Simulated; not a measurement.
A single-point calculation of an ordered 4-atom cell of MgCdTe2 on the zincblende lattice (P-4m2) with a PAW code, at the level PBE0. Cell and atoms come from a relaxation with r2SCAN.

```yaml
crystal:
  lattice:
    - [4.6129369645, 0.0, 0.0]
    - [0.0, 4.6129369645, 0.0]
    - [0.0, 0.0, 6.485755527]
  atoms:
    - { symbol: Mg, position: [0.0, 0.0, 0.0] }
    - { symbol: Te, position: [0.0, 0.5, 0.2443026743] }
    - { symbol: Cd, position: [0.5, 0.5, 0.5] }
    - { symbol: Te, position: [0.5, 0.0, 0.7556973257] }
kpoints:
  mp_grid: { grid: [4, 4, 4] }
  band_path:
    path:
      - [0.0, 0.0, 0.0]
      - [0.0, 0.5, 0.0]
      - [0.5, 0.5, 0.0]
      - [0.0, 0.0, 0.5]
      - [0.0, 0.5, 0.5]
      - [0.5, 0.5, 0.5]
    npoints: 1
hamiltonian:
  xc: pbe0
scf:
  occupations: { method: fixed }
  n_extra_bands: 5
output:
  forces: true
  stress: true
  eigenvalues: true
```

Some lines of the output have been replaced by numbered gaps.
```
Functional definition: PBE0
Crystal: 4 atoms, lattice volume = 138.012 Å³
Basis set: ecut = 420 eV, 2717 PW (Γ)
Bands: 36, of which v1, the nominal top of the filled ones, is band 31 counted from 1 (30 counted from 0)
Symmetry: 8 space group operations
Space group: P-4m2 (ITA 115)
k-points: 18 of 64 (time reversal used)
[warm-up without exact exchange]
SCF 1 stopped early in 2 iterations: F = -24140.815391 eV  dr2 = 1.21e-4
[exact exchange on]
SCF 2 stopped early in 6 iterations: F = -24151.903967 eV  dr2 = 4.43e-6
hybrid outer 1: dexx = +1.947e-2 eV, tail = 1.64e-4 eV
SCF 3 converged in 6 iterations: F = -24151.904199 eV  dr2 = 4.36e-10
hybrid outer 2: dexx = +1.928e-6 eV, tail = 6.65e-8 eV, Δε = 3.47e-3 eV, ΔF = 1.51e-3 eV/Å
NSCF: frozen V_eff on 6 k-points
Free energy (F): -24151.904199 eV
[1]
--- Forces (eV/Å), atoms counted from 1 ---
  atom   1  Mg      0.00000      0.00000      0.00000
  atom   2  Te      0.00000      0.00000      0.00206
  atom   3  Cd      0.00000      0.00000      0.00000
  atom   4  Te      0.00000      0.00000    -0.00206
--- Stress (GPa, compression-positive) ---
        0.039697       0.000000       0.000000
        0.000000       0.039697       0.000000
        0.000000       0.000000      -0.082994
  P = ⅓ Tr σ = -0.0012 GPa (-0.012 kbar)
--- Band table (eV; the first three rows and the last of 18) ---
[2]
```

The rows of the band table are 0: (0, 0, 0) = Γ, 1: (0, 0, 1/4), 2: (0, 0, -1/2) = Z, 17: (-1/2, -1/2, -1/2) = A.

Question: What stood in the gaps? They hold the Fermi energy and the band table.

Answer:
```
[1]
Fermi energy:    4.816278 eV
[2]
  k-point 0: bands = […, 0.8766, 3.1527, 3.1527, 4.7918, 4.8163, 4.8163, 7.7585, 8.9884, 9.4435, 11.4254, …]
  k-point 1: bands = […, 1.2826, 3.3289, 3.3289, 3.8714, 4.5173, 4.5173, 8.6929, 9.3414, 9.6936, 10.8040, …]
  k-point 2: bands = […, 2.0195, 2.8222, 3.6678, 3.6678, 4.0651, 4.0651, 9.5607, 9.8798, 10.0350, 10.1499, …]
  k-point 17: bands = […, 0.8403, 1.4673, 2.4510, 2.6749, 2.9049, 2.9049, 10.9131, 10.9131, 11.0176, 11.8411, …]
```
Only the leading digits can be foreseen; the rest is this run's record.

With PBE0 the gap is 2.94 eV and direct, at Γ. Edges are sought over the mesh and the listed points. The mean stress, 0.0 GPa, is small, and the program warns that its thresholds are loose for a hybrid's stress.

Run as `dft run input.yaml --threads 2 --pin off --max-ram 2211MiB --backend cpu --events-out ev --progress --plain --runs-dir out`.

The cell comes from a prototype generator: it can be a known phase or a hypothetical one. Spin polarisation is off.

Spin-orbit coupling is left out, which matters wherever the heavy atoms make up the band edges.

The meshes of the hybrids are coarse, so their gaps aren't converged to the digits shown.

Wall time of the runs with 4 atoms in the input: PBE band structure, 7.6 s; PBE relaxation, 16 s; r2SCAN relaxation, 34 s; PBE0 single point, 94 s. They ran on 2 threads (processor not recorded). Each time covers all that its run computed. The program was a development build.
